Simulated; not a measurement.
**GdN (rocksalt): how the settings move a single-point run**

How sensitive is a single-point run of GdN (rocksalt) to its settings? A reference run comes first, then two runs with altered input.

Computed with an electronic-structure code (reference: DFT PBE+U, scalar-relativistic, plane waves, PAW, unless a step's input says otherwise).

4 further runs of the same task are left out: 2 that didn't finish, 2 set aside as unsound or not needed.

### Step 1. Starting point

Symmetry: Fm-3m, No. 225, cubic system. The conventional cell has a = 4.999 Å, b = 4.999 Å, c = 4.999 Å, α = 90.00°, β = 90.00°, γ = 90.00°. Gd (site symmetry m-3m) has 6 N at 2.50 Å as nearest neighbours. N (site symmetry m-3m) is surrounded by 6 Gd at 2.50 Å.

Structure file:

```cif
data_structure
_symmetry_space_group_name_H-M 'Fm-3m'
_symmetry_Int_Tables_number 225
_cell_length_a 4.9990
_cell_length_b 4.9990
_cell_length_c 4.9990
_cell_angle_alpha 90.000
_cell_angle_beta 90.000
_cell_angle_gamma 90.000
_cell_volume 124.92
loop_
_atom_site_label
_atom_site_type_symbol
_atom_site_symmetry_multiplicity
_atom_site_Wyckoff_symbol
_atom_site_fract_x
_atom_site_fract_y
_atom_site_fract_z
_atom_site_occupancy
Gd1 Gd 4 b 0.50000 0.00000 0.00000 1
N1 N 4 a 0.00000 0.00000 0.00000 1
```

### Step 2. Reference

input.yaml reads:

```yaml
crystal:
  lattice:
    - [0.0, 2.4994985661, 2.4994985661]
    - [2.4994985661, 0.0, 2.4994985661]
    - [2.4994985661, 2.4994985661, 0.0]
  atoms:
    - { symbol: Gd, position: [0.5, 0.5, 0.5], spin: 7.0 }
    - { symbol: "N", position: [0.0, 0.0, 0.0] }
basis:
  ecutwfc: 420
  ecutrho_ratio: 4
kpoints:
  mp_grid: { grid: [10, 10, 10] }
hamiltonian:
  xc: pbe
  hubbard: { sites: [{ species: Gd, l: f, u_eff: 6.0 }] }
scf:
  occupations: { method: gaussian, width: 0.05 }
  lower_state_search: "off"
output:
  forces: true
  stress: true
  eigenvalues: true
  populations: true
  hubbard: { sites: [{ species: Gd, l: f }] }
magnetization:
  spin_polarized: true
checkpoint:
  read: start.run
  write: ck
  compress: false
  write_wavefunctions: false
  write_every: 100000
```

Run with:

```sh
> dft run input.yaml --threads 8 --pin off --max-ram 16384MiB --backend cpu --events-out ev --progress --plain --runs-dir out
```

The main lines of its log:

```text
[...]
Basis set: ecut = 420 eV, 609 PW (Γ), exchange–correlation on 48×48×48 points (8 copies of the dense FFT grid, shifted against one another)
[...]
Magnetic group: BNS 225.116 (UNI 1618), of the structure as read, at distance tolerance 3.1e-5 Å
k-points: 47 of 1000
[...]
SCF iter   1: F=—  HF=-9719.126055 eV  |F-HF|=—  |Δ(HF+E_count)|=         —  Δρ=5.55e-4 (↑1.52e-4 ↓5.55e-4)  dr2=7.58e-5  dr2_m=3.45e-5  M=7.000 μB ∫|m|=7.298 μB  β_m=0.30  ethr=2.62e-7  ⟨swp⟩=3.1  Hψ=12866  notcnv=0
preconditioner: auto → Kerker (q_TF=auto, 2.593 Å⁻¹)  [metal: Δε(μ)=0.000 eV  Ē_g=14.768 eV  σ=0.050 eV  W_gap=0.00  n_scr=14 (ndim 8)  ℏωp=30.4 eV  f_vac=0.000  D(μ)=0.14/eV (n_scr^D=0)]
[...]
SCF iter   2: F=—  HF=-9719.126063 eV  |F-HF|=—  |Δ(HF+E_count)|=   7.83e-6  Δρ=3.73e-4 (↑2.22e-4 ↓3.73e-4)  dr2=1.32e-5  dr2_m=2.49e-5  M=7.000 μB ∫|m|=7.297 μB  β_m=0.55  ethr=2.62e-7  ⟨swp⟩=1.5  Hψ=1923  notcnv=0
[...]
SCF iter   4: F=—  HF=-9719.126107 eV  |F-HF|=—  |Δ(HF+E_count)|=   1.23e-5  Δρ=2.16e-5 (↑2.16e-5 ↓2.09e-5)  dr2=9.87e-8  dr2_m=9.57e-8  M=7.000 μB ∫|m|=7.289 μB  β_m=0.68  ethr=4.35e-10  ⟨swp⟩=4.9  Hψ=10051  notcnv=0
SCF iter   5: F=-9719.126107 eV  HF=-9719.126107 eV  |F-HF|=3.51e-8  |Δ(HF+E_count)|=   1.06e-7  Δρ=1.47e-5 (↑6.20e-6 ↓1.47e-5)  dr2=1.94e-8  dr2_m=2.60e-8  M=7.000 μB ∫|m|=7.289 μB  ethr=4.29e-10  ⟨swp⟩=6.1  Hψ=7938  notcnv=0
[...]
SCF converged after 5 iterations
Magnetization: 7.0000 μB (15.0000 up, 8.0000 down)
[...]
Free energy (F): -9719.126107 eV
[...]
E sigma→0 (E₀):  -9719.126022 eV
[...]
Fermi energy:    14.299536 eV
[...]
  P = ⅓ Tr σ = 0.2732 GPa (2.732 kbar)
[...]
```

Wall time 1.6 s (8 threads of Intel Xeon Platinum 8375C at 2.90GHz (Ice Lake), shared host); peak memory 0.42 GiB.

### Step 3. A run with other settings

input.yaml: that of step 2 with these lines changed.

```diff
@@ -18,3 +18,4 @@
   occupations: { method: gaussian, width: 0.05 }
-  lower_state_search: "off"
+  convergence: { dr2_threshold: 0.0001 }
+  algorithm: density_mixing
 output:
@@ -22,12 +23,3 @@
   stress: true
-  eigenvalues: true
-  populations: true
-  hubbard: { sites: [{ species: Gd, l: f }] }
 magnetization:
   spin_polarized: true
-checkpoint:
-  read: start.run
-  write: ck
-  compress: false
-  write_wavefunctions: false
-  write_every: 100000
```

Run with:

```sh
> dft run input.yaml --threads 8 --pin off --max-ram 16384MiB --backend cpu --events-out ev --progress --plain --runs-dir out
```

The log of the run:

```text
Warning: scf.convergence.dr2_threshold = 1e-4 eV is looser than this run's default, which is 1e-7 eV or tighter. The error in the forces grows as the threshold's square root, so leave the key out unless less accurate forces are enough
Warning: output.stress: scf.convergence.dr2_threshold = 1e-4 eV is looser than the 2e-10 eV advised for a printed stress (1e-10 eV for each atom of the cell: 2). What an SCF threshold leaves in a stress goes as its square root, and in the free energy as the threshold itself, and one threshold admits the most on a small cell: of the crystals measured, under no hybrid functional and no lock of the moments, on runs that ended without the residual-converged pass, on stresses that held no estimate of that error, the worst erred by over 100 MPa in a component at 1e-7 eV an atom and by under 5 at 1e-10. Set scf.convergence.dr2_threshold to 2e-10 eV or tighter. The threshold is an SCF's pass mark: one that does not reach it within its budget of iterations ends unconverged, or closes short of it on a stop that the run arms, and scf.convergence.dr2_threshold's page says what that costs each kind of run
Warning: RAYON_NUM_THREADS=8 ignored (pool sized by the plan → 8); use --threads N
Gd: projections on atomic orbitals take those of the free atom [Kr 4d10] 4f7 5s2 5p6 5d1 6s2, of charge +0.00 (hamiltonian.pseudopotentials.projection_atoms); the dataset's partial waves leave at most 2.5e-4 of an orbital's norm unspanned inside its sphere
N: projections on atomic orbitals take those of the free atom [He] 2s2 2p3, of charge +0.00 (hamiltonian.pseudopotentials.projection_atoms); the dataset's partial waves leave at most 9.3e-9 of an orbital's norm unspanned inside its sphere
Engine: dft, x86_64-unknown-linux-gnu
Pseudopotentials: kind: paw
Pseudopotential: Gd, paw, valence charge 18, recommended cutoff 420 eV (normal), Gd.paw
Pseudopotential: N, paw, valence charge 5, recommended cutoff 420 eV (normal), N.paw
Functional definition: PBE
  parameter kappa = 0.804
  parameter beta = 0.06672455060314922
  exchange = pbe_x(kappa = kappa, mu = beta*pi^2/3)
  correlation = pbe_c(beta = beta)
Crystal: 2 atoms, lattice volume = 31.231 Å³
Basis set: ecut = 420 eV, 609 PW (Γ), exchange–correlation on 48×48×48 points (8 copies of the dense FFT grid, shifted against one another)
Bands: 19, of which v1, the nominal top of the filled ones, is band 12 counted from 1 (11 counted from 0)
Symmetry: 48 space group operations
Space group: Fm-3m (ITA 225), of the structure as read, at distance tolerance 3.1e-5 Å
Magnetic group: BNS 225.116 (UNI 1618), of the structure as read, at distance tolerance 3.1e-5 Å
k-points: 47 of 1000
Non-local potential: Gd, projectors of the file, l = 0: 3, l = 1: 2, l = 2: 2, l = 3: 3
Non-local potential: N, projectors of the file, l = 0: 2, l = 1: 2, l = 2: 1
PAW form: soft (Blöchl's): semilocal exchange-correlation on the pseudo side does not see the compensation charge
PAW one-centre angular grid: Gd, 590 points (default); XC on 64 Gauss nodes
PAW one-centre angular grid: N, 110 points (default); XC on 64 Gauss nodes
Initial density: superposition of atomic densities (chi_scale 0.1, normalization cell, long waves kept (reshape's long-wave potential 0.00 eV rms))
Starting moments: Σ|m| = 7 μB on 1 of 2 sites
Initial wavefunctions: pseudopotential atomic-orbital guess
Functional: x = pbe(κ = 0.804, μ = 0.2195149727645171), c = pbe(β = 0.06672455060314922)
SCF iter   1: F=—  HF=-9718.250826 eV  |F-HF|=—  |Δ(HF+E_count)|=         —  Δρ=5.64e-2 (↑3.00e-2 ↓5.64e-2)  dr2=8.57e-1  dr2_m=3.79e-1  M=7.000 μB ∫|m|=7.130 μB  β_m=0.30  ethr=3.10e-3  ⟨swp⟩=5.7  Hψ=7412  notcnv=0
Mixer restart at iter 1: flushing history
preconditioner: auto → none  [insulator: Δε(μ)=0.168 eV  Ē_g=14.272 eV  σ=0.050 eV  W_gap=0.98  n_scr=14 (ndim 8)  ℏωp=30.4 eV  f_vac=0.000  D(μ)=0.00/eV (n_scr^D=0)  ε∞_Penn≈5.6]
SCF iter   2: F=—  HF=-9718.599449 eV  |F-HF|=—  |Δ(HF+E_count)|=   3.49e-1  Δρ=3.83e-2 (↑2.85e-2 ↓3.83e-2)  dr2=1.92e-1  dr2_m=2.18e-1  M=7.000 μB ∫|m|=7.191 μB  β_m=0.45  ethr=3.10e-3  ⟨swp⟩=2.0  Hψ=3193  notcnv=0  defer=104
preconditioner: auto → Kerker (q_TF=auto, 2.593 Å⁻¹)  [metal: Δε(μ)=0.000 eV  Ē_g=14.290 eV  σ=0.050 eV  W_gap=0.00  n_scr=14 (ndim 8)  ℏωp=30.4 eV  f_vac=0.000  D(μ)=0.14/eV (n_scr^D=0)]
spin=Collinear: Kerker preconditioning applied to the charge; magnetization (m = ρ↑ − ρ↓) channel mixes plain (no charge-response kernel on spin).
SCF iter   3: F=—  HF=-9718.910129 eV  |F-HF|=—  |Δ(HF+E_count)|=   3.11e-1  Δρ=2.35e-2 (↑1.29e-2 ↓2.35e-2)  dr2=6.94e-2  dr2_m=7.15e-2  M=7.000 μB ∫|m|=7.221 μB  β_m=0.70  ethr=8.35e-4  ⟨swp⟩=2.1  Hψ=2894  notcnv=0  defer=105
SCF iter   4: F=—  HF=-9719.126333 eV  |F-HF|=—  |Δ(HF+E_count)|=         —  Δρ=1.32e-3 (↑1.32e-3 ↓1.23e-3)  dr2=8.27e-4  dr2_m=2.19e-4  M=7.000 μB ∫|m|=7.276 μB  β_m=0.70  ethr=3.02e-4  ⟨swp⟩=3.0  Hψ=3617  notcnv=0  defer=105
Mixer restart at iter 4: flushing history
SCF iter   5: F=—  HF=-9719.126182 eV  |F-HF|=—  |Δ(HF+E_count)|=   1.51e-4  Δρ=1.01e-3 (↑1.01e-3 ↓8.09e-4)  dr2=3.34e-4  dr2_m=9.80e-5  M=7.000 μB ∫|m|=7.280 μB  β_m=0.65  ethr=3.59e-6  ⟨swp⟩=2.2  Hψ=3648  notcnv=0  defer=105
SCF iter   6: F=—  HF=-9719.126075 eV  |F-HF|=—  |Δ(HF+E_count)|=   1.07e-4  Δρ=4.27e-4 (↑4.27e-4 ↓3.50e-4)  dr2=5.93e-5  dr2_m=2.49e-5  M=7.000 μB ∫|m|=7.283 μB  β_m=0.76  ethr=1.45e-6  ⟨swp⟩=2.0  Hψ=3268  notcnv=0  defer=105
SCF iter   7: F=-9719.126103 eV  HF=-9719.126102 eV  |F-HF|=1.47e-6  |Δ(HF+E_count)|=   2.62e-5  Δρ=1.75e-4 (↑8.30e-5 ↓1.75e-4)  dr2=4.18e-6  dr2_m=3.13e-6  M=7.000 μB ∫|m|=7.286 μB  ethr=2.58e-7  ⟨swp⟩=4.2  Hψ=4908  notcnv=0
SCF 1 converged in 7 iterations: F = -9719.126103 eV  dr2 = 4.18e-6
SCF converged after 7 iterations
Magnetization: 7.0000 μB (15.0000 up, 8.0000 down)
Absolute magnetization: 7.2861 μB (∫|ρ↑−ρ↓|, with the PAW one-centre terms)
Spin contamination: 0.0288 ħ² per cell (⟨S²⟩ above its minimum at these occupations)
Per-site moments (μB) at R_I (Å): [(6.935094393156353, 1.0310431585162503), (-0.14154914572229918, 1.0310431585162503)]
Free energy (F): -9719.126103 eV
Harris-Foulkes:  -9719.126102 eV  (|F-HF|=1.47e-6)
Internal energy: -9719.125934 eV  (E = F + TS)
E sigma→0 (E₀):  -9719.126018 eV
Entropy (-TS):   -0.000169 eV (-0.085 meV/atom)
Fermi energy:    14.297431 eV
--- Per-component energies (eV) ---
  E_band       = 43.990292
  E_kinetic    = 536.150532
  E_local      = -1906.981530  (includes V_loc(G=0)·N_el)
  E_nonlocal   = 329.308473
  E_hartree    = 779.313129
  E_xc         = -296.284910
  E_vxc        = -333.070567  (∫ρ·V_xc dr)
  E_hubbard    = 0.136112  (on-site DFT+U / exact-exchange correction)
  E_vhub       = -20.814689  (the Hubbard potential's part of the band-sum identity)
  E_paw        = -6573.685566  (= ΣΔE_a)
  E_vpaw       = -119.188918  (= ΣTr[D̂ρ^β])
  E_aug_tail   = 0.000092  (compensation charges beyond the density's cutoff)
  E_ewald      = -2587.082266
  E_smearing   = -0.000169  (= −TS)
  E_closure    = 0.000000  (closes the sum)
  Σ components = -9719.126103   (vs F -9719.126103, Δ=0.00e0)
--- Forces (eV/Å), atoms counted from 1 ---
  atom   1  Gd     0.00000000    -0.00000000    -0.00000000
  atom   2  N     -0.00000000     0.00000000     0.00000000
  max |Σ_I F_I| component: 5.11e-29 eV/Å
--- Stress (GPa, compression-positive) ---
        0.270610      -0.000000      -0.000000
        0.000000       0.270610       0.000000
       -0.000000       0.000000       0.270610
  P = ⅓ Tr σ = 0.2706 GPa (2.706 kbar)
Occupation matrices written to <dir>
```

Wall time 1.1 s (8 threads of Intel Xeon Platinum 8375C at 2.90GHz (Ice Lake), shared host); peak memory 0.43 GiB.

### Step 4. Checking the result

The program finished normally, with warnings (filled band counts differ across k points, force scf threshold loose, stability check not made). Its log warns: «scf.convergence.dr2_threshold = 1e-4 eV is looser than this run's default, which is 1e-7 eV or tighter. The error in the forces grows as the threshold's square root ...»

The suspect setting: scf.convergence.dr2_threshold is 0.0001. The threshold is looser than the default, so the loop may stop short of self-consistency.

To undo it: delete scf.convergence.dr2_threshold (the default then holds).

Changing the convergence setting, solver and search for lower states leaves the energy as it was (0.0 meV/atom).

### Step 5. Changed: mp_grid.grid [15, 15, 15], lower_state_search left out

input.yaml reads:

```yaml
crystal:
  lattice:
    - [0.0, 2.4994985661, 2.4994985661]
    - [2.4994985661, 0.0, 2.4994985661]
    - [2.4994985661, 2.4994985661, 0.0]
  atoms:
    - { symbol: Gd, position: [0.5, 0.5, 0.5], spin: 7.0 }
    - { symbol: "N", position: [0.0, 0.0, 0.0] }
basis:
  ecutwfc: 420
  ecutrho_ratio: 4
kpoints:
  mp_grid: { grid: [15, 15, 15] }
hamiltonian:
  xc: pbe
  hubbard: { sites: [{ species: Gd, l: f, u_eff: 6.0 }] }
scf:
  occupations: { method: gaussian, width: 0.05 }
output:
  forces: true
  stress: true
magnetization:
  spin_polarized: true
```

Run with:

```sh
> dft run input.yaml --threads 8 --pin off --max-ram 16384MiB --backend cpu --events-out ev --progress --plain --runs-dir out
```

The log of the run:

```text
Warning: RAYON_NUM_THREADS=8 ignored (pool sized by the plan → 8); use --threads N
Gd: projections on atomic orbitals take those of the free atom [Kr 4d10] 4f7 5s2 5p6 5d1 6s2, of charge +0.00 (hamiltonian.pseudopotentials.projection_atoms); the dataset's partial waves leave at most 2.5e-4 of an orbital's norm unspanned inside its sphere
N: projections on atomic orbitals take those of the free atom [He] 2s2 2p3, of charge +0.00 (hamiltonian.pseudopotentials.projection_atoms); the dataset's partial waves leave at most 9.3e-9 of an orbital's norm unspanned inside its sphere
Engine: dft, x86_64-unknown-linux-gnu
Pseudopotentials: kind: paw
Pseudopotential: Gd, paw, valence charge 18, recommended cutoff 420 eV (normal), Gd.paw
Pseudopotential: N, paw, valence charge 5, recommended cutoff 420 eV (normal), N.paw
Functional definition: PBE
  parameter kappa = 0.804
  parameter beta = 0.06672455060314922
  exchange = pbe_x(kappa = kappa, mu = beta*pi^2/3)
  correlation = pbe_c(beta = beta)
Crystal: 2 atoms, lattice volume = 31.231 Å³
Basis set: ecut = 420 eV, 609 PW (Γ), exchange–correlation on 48×48×48 points (8 copies of the dense FFT grid, shifted against one another)
Bands: 19, of which v1, the nominal top of the filled ones, is band 12 counted from 1 (11 counted from 0)
Symmetry: 48 space group operations
Space group: Fm-3m (ITA 225), of the structure as read, at distance tolerance 3.1e-5 Å
Magnetic group: BNS 225.116 (UNI 1618), of the structure as read, at distance tolerance 3.1e-5 Å
k-points: 120 of 3375
Non-local potential: Gd, projectors of the file, l = 0: 3, l = 1: 2, l = 2: 2, l = 3: 3
Non-local potential: N, projectors of the file, l = 0: 2, l = 1: 2, l = 2: 1
PAW form: soft (Blöchl's): semilocal exchange-correlation on the pseudo side does not see the compensation charge
PAW one-centre angular grid: Gd, 590 points (default); XC on 64 Gauss nodes
PAW one-centre angular grid: N, 110 points (default); XC on 64 Gauss nodes
Initial density: superposition of atomic densities (chi_scale 0.1, normalization cell, long waves kept (reshape's long-wave potential 0.00 eV rms))
Starting moments: Σ|m| = 7 μB on 1 of 2 sites
Initial wavefunctions: pseudopotential atomic-orbital guess
Functional: x = pbe(κ = 0.804, μ = 0.2195149727645171), c = pbe(β = 0.06672455060314922)
SCF iter   1: F=—  HF=-9718.250995 eV  |F-HF|=—  |Δ(HF+E_count)|=         —  Δρ=5.64e-2 (↑3.00e-2 ↓5.64e-2)  dr2=8.55e-1  dr2_m=3.79e-1  M=7.000 μB ∫|m|=7.131 μB  β_m=0.30  ethr=3.10e-3  ⟨swp⟩=5.8  Hψ=18864  notcnv=0
Mixer restart at iter 1: flushing history
preconditioner: auto → none  [insulator: Δε(μ)=0.190 eV  Ē_g=14.272 eV  σ=0.050 eV  W_gap=0.99  n_scr=14 (ndim 8)  ℏωp=30.4 eV  f_vac=0.000  D(μ)=0.00/eV (n_scr^D=0)  ε∞_Penn≈5.6]
SCF iter   2: F=—  HF=-9718.599908 eV  |F-HF|=—  |Δ(HF+E_count)|=   3.49e-1  Δρ=3.84e-2 (↑2.84e-2 ↓3.84e-2)  dr2=1.91e-1  dr2_m=2.18e-1  M=7.000 μB ∫|m|=7.188 μB  β_m=0.45  ethr=3.10e-3  ⟨swp⟩=2.1  Hψ=8204  notcnv=0  defer=257
SCF iter   3: F=—  HF=-9718.941775 eV  |F-HF|=—  |Δ(HF+E_count)|=   3.42e-1  Δρ=2.55e-2 (↑1.24e-2 ↓2.55e-2)  dr2=2.30e-1  dr2_m=7.11e-2  M=7.000 μB ∫|m|=7.204 μB  β_m=0.57  ethr=8.29e-4  ⟨swp⟩=2.0  Hψ=7711  notcnv=0  defer=257
SCF iter   4: F=—  HF=-9719.125774 eV  |F-HF|=—  |Δ(HF+E_count)|=         —  Δρ=1.99e-3 (↑1.99e-3 ↓1.63e-3)  dr2=2.84e-3  dr2_m=3.85e-4  M=7.000 μB ∫|m|=7.265 μB  β_m=0.57  ethr=8.29e-4  ⟨swp⟩=2.4  Hψ=8197  notcnv=0  defer=257
Mixer restart at iter 4: flushing history
SCF iter   5: F=—  HF=-9719.126621 eV  |F-HF|=—  |Δ(HF+E_count)|=   8.47e-4  Δρ=2.04e-3 (↑1.24e-3 ↓2.04e-3)  dr2=2.66e-3  dr2_m=1.13e-4  M=7.000 μB ∫|m|=7.268 μB  β_m=0.52  ethr=1.23e-5  ⟨swp⟩=2.0  Hψ=7616  notcnv=0  defer=257
SCF iter   6: F=—  HF=-9719.126422 eV  |F-HF|=—  |Δ(HF+E_count)|=   1.99e-4  Δρ=1.19e-3 (↑1.19e-3 ↓4.85e-4)  dr2=1.07e-3  dr2_m=8.09e-5  M=7.000 μB ∫|m|=7.274 μB  β_m=0.48  ethr=1.16e-5  ⟨swp⟩=2.0  Hψ=7332  notcnv=0  defer=257
SCF iter   7: F=—  HF=-9719.126348 eV  |F-HF|=—  |Δ(HF+E_count)|=   7.45e-5  Δρ=5.59e-4 (↑5.59e-4 ↓1.70e-4)  dr2=1.50e-4  dr2_m=2.68e-5  M=7.000 μB ∫|m|=7.277 μB  β_m=0.74  ethr=4.65e-6  ⟨swp⟩=1.5  Hψ=4830  notcnv=0  defer=257
SCF iter   8: F=—  HF=-9719.126360 eV  |F-HF|=—  |Δ(HF+E_count)|=   1.20e-5  Δρ=1.47e-4 (↑1.47e-4 ↓5.50e-5)  dr2=8.25e-6  dr2_m=2.29e-6  M=7.000 μB ∫|m|=7.282 μB  β_m=0.79  ethr=6.53e-7  ⟨swp⟩=1.5  Hψ=5028  notcnv=0  defer=257
SCF iter   9: F=—  HF=-9719.126361 eV  |F-HF|=—  |Δ(HF+E_count)|=   1.44e-6  Δρ=3.86e-5 (↑3.86e-5 ↓8.20e-6)  dr2=4.98e-7  dr2_m=9.26e-8  M=7.000 μB ∫|m|=7.283 μB  β_m=0.62  ethr=3.59e-8  ⟨swp⟩=2.5  Hψ=7289  notcnv=0  defer=257
SCF iter  10: F=—  HF=-9719.126361 eV  |F-HF|=—  |Δ(HF+E_count)|=   2.97e-7  Δρ=4.76e-6 (↑3.40e-6 ↓4.76e-6)  dr2=3.76e-9  dr2_m=1.04e-9  M=7.000 μB ∫|m|=7.283 μB  β_m=0.81  ethr=2.16e-9  ⟨swp⟩=2.0  Hψ=7067  notcnv=0  defer=257
SCF iter  11: F=-9719.126361 eV  HF=-9719.126361 eV  |F-HF|=1.66e-10  |Δ(HF+E_count)|=   1.76e-8  Δρ=1.73e-6 (↑1.73e-6 ↓9.95e-7)  dr2=4.24e-10  dr2_m=4.68e-10  M=7.000 μB ∫|m|=7.283 μB  ethr=1.63e-11  ⟨swp⟩=2.1  Hψ=14294  notcnv=0
SCF 1 converged in 11 iterations: F = -9719.126361 eV  dr2 = 4.24e-10
SCF converged after 11 iterations
Magnetization: 7.0000 μB (15.0000 up, 8.0000 down)
Absolute magnetization: 7.2835 μB (∫|ρ↑−ρ↓|, with the PAW one-centre terms)
Spin contamination: 0.0258 ħ² per cell (⟨S²⟩ above its minimum at these occupations)
Per-site moments (μB) at R_I (Å): [(6.934687829940186, 1.0310431585162503), (-0.1401901745947862, 1.0310431585162503)]
Free energy (F): -9719.126361 eV
Harris-Foulkes:  -9719.126361 eV  (|F-HF|=1.66e-10)
Internal energy: -9719.126288 eV  (E = F + TS)
E sigma→0 (E₀):  -9719.126324 eV
Entropy (-TS):   -0.000073 eV (-0.037 meV/atom)
Fermi energy:    14.406087 eV
--- Per-component energies (eV) ---
  E_band       = 44.014881
  E_kinetic    = 536.136650
  E_local      = -1906.962609  (includes V_loc(G=0)·N_el)
  E_nonlocal   = 329.318091
  E_hartree    = 779.306103
  E_xc         = -296.281769
  E_vxc        = -333.066731  (∫ρ·V_xc dr)
  E_hubbard    = 0.135908  (on-site DFT+U / exact-exchange correction)
  E_vhub       = -20.815212  (the Hubbard potential's part of the band-sum identity)
  E_paw        = -6573.696488  (= ΣΔE_a)
  E_vpaw       = -119.207540  (= ΣTr[D̂ρ^β])
  E_aug_tail   = 0.000092  (compensation charges beyond the density's cutoff)
  E_ewald      = -2587.082266
  E_smearing   = -0.000073  (= −TS)
  E_closure    = 0.000000  (closes the sum)
  Σ components = -9719.126361   (vs F -9719.126361, Δ=0.00e0)
--- Forces (eV/Å), atoms counted from 1 ---
  atom   1  Gd     0.00000000     0.00000000     0.00000000
  atom   2  N     -0.00000000    -0.00000000     0.00000000
  max |Σ_I F_I| component: 1.88e-29 eV/Å
--- Stress (GPa, compression-positive) ---
        0.282145       0.000000      -0.000000
       -0.000000       0.282145      -0.000000
        0.000000      -0.000000       0.282145
  P = ⅓ Tr σ = 0.2821 GPa (2.821 kbar)
Occupation matrices written to <dir>
```

Run time: 2.5 s. Hardware: 8 threads of Intel Xeon Platinum 8375C at 2.90GHz (Ice Lake), shared host; peak memory 0.58 GiB.

Changing the k-point mesh and search for lower states leaves the energy as it was (-0.1 meV/atom).

### Step 6. Comparison

```csv
run,ending,energy change,pressure (GPa),gap (eV),abs. moment (μB),force (eV/Å),cycles,time
reference,converged,0,0.3,0.00,7.29,0.00,-,1.6 s
"1: dr2_threshold 0.0001, scf.algorithm density_mixing, lower_state_search left out",converged,0.0 meV/atom,0.3,0.00,7.29,0.00,7,1.1 s
"2: mp_grid.grid [15, 15, 15], lower_state_search left out",converged,-0.1 meV/atom,0.3,0.00,7.28,0.00,11,2.5 s
```

Times don't compare one to one where runs were asked for different outputs or read a saved state (see the inputs); cycles may leave out searches for a lower state.

Residual by cycle in the longest SCF loop of each run; runs are numbered as in the table. The quantity is the density residual dr2, in eV.

```csv
cycle,reference,run 1,run 2
1,7.6e-5,0.857,0.855
2,1.3e-5,0.192,0.191
3,9.5e-7,0.0694,0.23
4,9.9e-8,8.3e-4,0.00284
5,1.9e-8,3.3e-4,0.00266
6,-,5.9e-5,0.00107
7,-,4.2e-6,1.5e-4
8,-,-,8.3e-6
9,-,-,5.0e-7
10,-,-,3.8e-9
11,-,-,4.2e-10
```

What this shows: Of the converged runs whose energies compare with the reference's, «mp_grid.grid [15, 15, 15], lower_state_search left out» moves the energy most (-0.1 meV/atom) and «dr2_threshold 0.0001, scf.algorithm density_mixing, lower_state_search left out» least (0.0 meV/atom). Of the variants the dearest is «mp_grid.grid [15, 15, 15], lower_state_search left out» (2.5 s), the cheapest «dr2_threshold 0.0001, scf.algorithm density_mixing, lower_state_search left out» (1.1 s), on a shared host.
